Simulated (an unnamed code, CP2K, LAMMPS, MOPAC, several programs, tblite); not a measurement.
**What each method gives for ZnHg₃Te₄ (ordering on zincblende)**

ZnHg₃Te₄ as one 8-atom ordering (P-43m) on the zincblende lattice, relaxed with r2SCAN in the unnamed code, was computed with several methods. It is cubic, P-43m (No. 215); a = 6.457 Å in the conventional setting, 33.65 Å³ an atom. Zn is surrounded by 4 Te at 2.67 Å; Te is surrounded by 1 Zn at 2.67 Å and 3 Hg at 2.84 Å; Hg is surrounded by 4 Te at 2.84 Å. The calculation is spin-unpolarised, and the structure need not be a phase that has been made.

```cif
data_structure
_symmetry_space_group_name_H-M 'P-43m'
_symmetry_Int_Tables_number 215
_cell_length_a 6.4569
_cell_length_b 6.4569
_cell_length_c 6.4569
_cell_angle_alpha 90.000
_cell_angle_beta 90.000
_cell_angle_gamma 90.000
_cell_volume 269.20
loop_
_atom_site_label
_atom_site_type_symbol
_atom_site_symmetry_multiplicity
_atom_site_Wyckoff_symbol
_atom_site_fract_x
_atom_site_fract_y
_atom_site_fract_z
_atom_site_occupancy
Zn1 Zn 1 a 0.00000 0.00000 0.00000 1
Te1 Te 4 e 0.23882 0.23882 0.23882 1
Hg1 Hg 3 c 0.50000 0.50000 0.00000 1
```

Gaps and times are for a single point on this cell; volume and bulk modulus come from each method's own relaxation or energy curve at fixed shape, which is too stiff where a cell has free coordinates or axes. Times are rough, from shared hosts (Arm Neoverse V2), and each method has its own mesh and cell size. A double dagger marks a value from a curve with shape and coordinates held. A star marks a curve whose lowest point is an end point. PM6 (MOPAC), PM7 (MOPAC), GFN1-xTB (tblite), GFN2-xTB (tblite) treat a cluster of cells at its zone centre, which samples few k points: where these miss a band edge, the gap comes out too large for that reason alone. Gaps from k meshes are read at a limited set of points (mesh, symmetry points, PBE's band edges), so each method's own least gap may be somewhat smaller. Force fields have no electrons; where one was fitted to this phase, its volume and modulus reflect the fit. xTB and the PM methods were fitted mostly to molecules, and can miss a solid's gap by electronvolts. Minimal bases can be far off for gaps. d marks a direct gap, i an indirect one (no mark: not told apart), a dash a value that wasn't computed or didn't pass its checks.

```json
{"method": "CdTeZnSeHgS0.sw (LAMMPS)", "kind": "force field", "gap (eV)": "–", "own volume (Å³/atom)": "32.31", "bulk modulus (GPa)": "45‡", "atoms computed": "8", "processor time": "–"}
{"method": "PM7 (MOPAC)", "kind": "semi-empirical", "gap (eV)": "8.54", "own volume (Å³/atom)": "–", "bulk modulus (GPa)": "–", "atoms computed": "64", "processor time": "–"}
{"method": "PM6 (MOPAC)", "kind": "semi-empirical", "gap (eV)": "7.34", "own volume (Å³/atom)": "–", "bulk modulus (GPa)": "–", "atoms computed": "64", "processor time": "–"}
{"method": "GFN1-xTB (tblite)", "kind": "tight binding", "gap (eV)": "0.67", "own volume (Å³/atom)": "33.73‡", "bulk modulus (GPa)": "40‡", "atoms computed": "64", "processor time": "–"}
{"method": "GFN2-xTB (tblite)", "kind": "tight binding", "gap (eV)": "0.30", "own volume (Å³/atom)": "–", "bulk modulus (GPa)": "–", "atoms computed": "64", "processor time": "–"}
{"method": "light PBE (260 eV, its own mesh)", "kind": "light plane-wave", "gap (eV)": "0", "own volume (Å³/atom)": "–", "bulk modulus (GPa)": "–", "atoms computed": "8", "processor time": "5.6 s"}
{"method": "PBE/SZV (CP2K)", "kind": "small basis", "gap (eV)": "0.08 d", "own volume (Å³/atom)": "36.80*‡", "bulk modulus (GPa)": "–", "atoms computed": "8", "processor time": "–"}
{"method": "PBE", "kind": "semilocal", "gap (eV)": "0", "own volume (Å³/atom)": "34.83", "bulk modulus (GPa)": "36‡", "atoms computed": "8", "processor time": "22 s"}
{"method": "PBE/DZVP (CP2K)", "kind": "small basis", "gap (eV)": "0", "own volume (Å³/atom)": "35.38‡", "bulk modulus (GPa)": "36‡", "atoms computed": "8", "processor time": "–"}
{"method": "r2SCAN", "kind": "semilocal", "gap (eV)": "0.01", "own volume (Å³/atom)": "33.65", "bulk modulus (GPa)": "42‡", "atoms computed": "8", "processor time": "43 s"}
```

Volumes against r2SCAN's: CdTeZnSeHgS0.sw (LAMMPS) -4.0 %, PBE +3.5 %.

With PBE and r2SCAN the bands overlap or touch, or nearly. Semilocal functionals can close a real gap, so this doesn't show a metal; small gaps of other methods may in turn close between the points read or with spin-orbit coupling, and the solid may be a semimetal.

Spin-orbit coupling is left out; in compounds of Pb, Bi, Tl or Hg it can lower a gap by up to about 1 eV, split its edges or invert the bands.
